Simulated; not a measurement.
# TlF with and without relativity

```xyz
2
Lattice="-2.0084 2.0084 2.8499 2.0084 -2.0084 2.8499 2.0084 2.0084 -2.8499" Properties=species:S:1:pos:R:3 pbc="T T T"
Tl    0.0000    0.0000    0.0000
F     0.0000    0.0000    2.8499
```

The cell comes from a relaxation on PAW files under the same functional, begun from a database entry that needn't be the ground state.

All-electron LAPW under PBE, with a Γ-centred 11×11×11 k mesh, Fermi–Dirac smearing of 0.02 eV, no spin polarisation. The basis error target is 0.5 meV/atom. The same cell is solved at each level of relativity (Schrödinger's equation, the scalar-relativistic one, Dirac's), and each level may then relax the cell.

The elements are taken as F F2 gas, Tl hcp, each relaxed on PAW files under the same functional and computed by the same method as the compound; zero-point and thermal terms are left out. Formation energies keep the scalar-relativistic cells of compound and elements, so at the other levels neither side is at rest.

```tsv
level	P at the cell (GPa)	gap (eV)	ΔE(formation) at the fixed cells (eV/atom)	relaxed V (Å³/atom)
scalar-relativistic	0.01	2.25	?	23.00
non-relativistic	0.75	0.42	-1.481	23.55
with spin–orbit coupling	-0.16	2.08	-1.606	22.86
```

Question: Fill in "ΔE(formation) at the fixed cells (eV/atom)" for the row "scalar-relativistic".

Answer: -1.692.

Question: Does scalar relativity shrink or swell this crystal?

Answer: It shrinks it by 2.3 % in volume against the non-relativistic cell.

Question: How do the Löwdin populations move when relativity is switched off?

Answer: Tl 6s 1.80 → 1.63, Tl 6p 0.68 → 0.85 electrons an atom. The projections hold only the shells that the free atoms fill, so charge of other character is partly counted to these shells and partly left out.

Run times: 6 timed runs behind this (inputs of 2 atoms) needed 40 s to 13 min of wall time each (median 75 s), on one thread of Arm Neoverse V1. Launch command: `dft run input.yaml --threads 1 --pin off --max-ram 2048MiB --backend cpu --events-out ev --progress --plain --runs-dir out`. The hosts were shared with other jobs. The program was a development build.
